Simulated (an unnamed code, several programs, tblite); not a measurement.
# WS₂ (bilayer, stacking AB): methods side by side

A WS₂ bilayer, stacking AB, relaxed with r2SCAN+rVV10 in the unnamed code, was computed with several methods. The sheet's in-plane cell has a = 3.171 Å, b = 3.171 Å (γ = 120.0°), and its outermost atoms lie 9.38 Å apart along the normal. W is surrounded by 6 S at 2.41 Å; S is surrounded by 3 W at 2.41 Å. The cell comes from a prototype generator: it can be a known phase or a hypothetical one. Spin polarisation is off.

```xyz
6
Lattice="3.1705 0.0000 0.0000 -1.5853 2.7458 0.0000 0.0000 0.0000 43.9001" Properties=species:S:1:pos:R:3 pbc="T T F"
W     0.0000    1.8305   10.8727
S     1.5853    0.9153   12.4345
S     1.5853    0.9153    9.3104
W     1.5853    0.9153   17.1276
S     0.0000    0.0000   18.6896
S     0.0000    0.0000   15.5652
```
The sheet repeats along a and b alone.

Gaps and times are for a single point on this cell. Times are rough, from shared hosts (Arm Neoverse V1), and each method has its own mesh and cell size. GFN1-xTB (tblite), GFN2-xTB (tblite) treat a cluster of cells at its zone centre, which samples few k points: where these miss a band edge, the gap comes out too large for that reason alone. Gaps from k meshes are read at a limited set of points (mesh, symmetry points, PBE's band edges), so each method's own least gap may be somewhat smaller. xTB and the PM methods were fitted mostly to molecules, and can miss a solid's gap by electronvolts. d marks a direct gap, i an indirect one (no mark: not told apart), a dash a value that wasn't computed or didn't pass its checks.

```csv
method,kind,gap (eV),atoms computed,processor time
GFN1-xTB (tblite),tight binding,2.34,54,-
GFN2-xTB (tblite),tight binding,1.45,54,-
"light PBE (260 eV, its own mesh)",light plane-wave,1.40 i,6,7.4 s
PBE,semilocal,1.42 i,6,33 s
r2SCAN,semilocal,1.51 i,6,85 s
```

Against r2SCAN (1.51 eV) the nearest gap at the points sampled is that of GFN2-xTB (tblite) (-0.06 eV) and the farthest that of GFN1-xTB (tblite) (+0.83 eV). r2SCAN is only a yardstick of convenience: semilocal gaps usually lie below measured ones, which GLLB-SC and hybrids aim to mend.

Runs without a result: GLLB-SC (GPAW) (single point), PM7 (MOPAC) (single point, out of time).

Spin-orbit coupling is left out, which matters wherever the heavy atoms make up the band edges.
